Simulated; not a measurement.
**Equation of state of ruthenium, fcc**

Level of theory: DFT, revPBE, plane waves (420 eV) with PAW, scalar-relativistic. (PAW data from PBE, frozen cores regenerated.)

The cell is scaled uniformly from the relaxed one, with fractional coordinates and shape fixed. Energies are extrapolated to zero smearing, pressures are those at the given smearing. Magnetic state: spin not included.

```tsv
V (Å³/atom)	E − E₀ (meV/atom)	P (GPa)
12.316	231.5	50.81
12.876	93.3	29.76
13.436	20.6	13.09
13.996	0.0	-0.10
14.556	20.4	-10.51
15.116	73.3	-18.70
15.675	151.6	-25.10
```

**Question.** Fit a third-order Birch-Murnaghan equation.

**Answer.** V₀ = 13.98 Å³/atom, B₀ = 294 GPa, B₀′ = 4.9.

Cost: 7 timed runs behind this (revPBE equation of state) took 0.94 to 1.3 s of wall time each (median 1 s), on 2 threads of Arm Neoverse V1. The hosts were shared with other jobs. The program was a development build.
